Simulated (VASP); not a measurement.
# SnO: Mössbauer parameters, 5 variants

SnO, P4/nmm (no. 129), 4 atoms in the cell. PBE, Moessbauer parameters; PAW potentials Sn_d, O (PBE set).

| Cell | Quadrupole splitting of Sn (mm/s) | Time (s) |
|---|---|---|
| strain = -0.02 | 1.342 | 9.8 |
| strain = -0.01 | 1.355 | 9.9 |
| as given | 1.367 | 9.5 |
| strain = 0.01 | 1.379 | 9.6 |
| strain = 0.02 | 1.391 | 9.6 |

Limits: The strain is along z alone, with the lattice in the plane and the fractional coordinates held.

## Input of the first row

INCAR:
```
SYSTEM = SnO
GGA = PE
PREC = Accurate
ENCUT = 600
EDIFF = 1E-7
LREAL = .False.
LASPH = .True.
ALGO = Normal
NELM = 120
LWAVE = .False.
LCHARG = .False.
ISMEAR = 0
SIGMA = 0.02
KPAR = 4
LEFG = .True.
QUAD_EFG = -132 -25.58
```

KPOINTS:
```
k-points
0
Gamma
  6 6 5
```

POSCAR:
```
SnO
1.0
    3.8136952200      0.0000000000      0.0000000000
    0.0000000000      3.8136952200      0.0000000000
    0.0000000000      0.0000000000      4.7891750340
Sn O
2 2
Direct
    0.5000000000      0.0000000000      0.7646261400
    0.0000000000      0.5000000000      0.2353738600
    0.0000000000      0.0000000000      0.0000000000
    0.5000000000      0.5000000000      0.0000000000
```

Commands:
```
cat potpaw_PBE.64/Sn_d/POTCAR potpaw_PBE.64/O/POTCAR > POTCAR
mpirun -np 4 vasp_std > vasp.out
```

VASP 6.6.1 took 9.8 s on 4 cores (Intel Xeon 6975P-C (Granite Rapids)), a shared host.
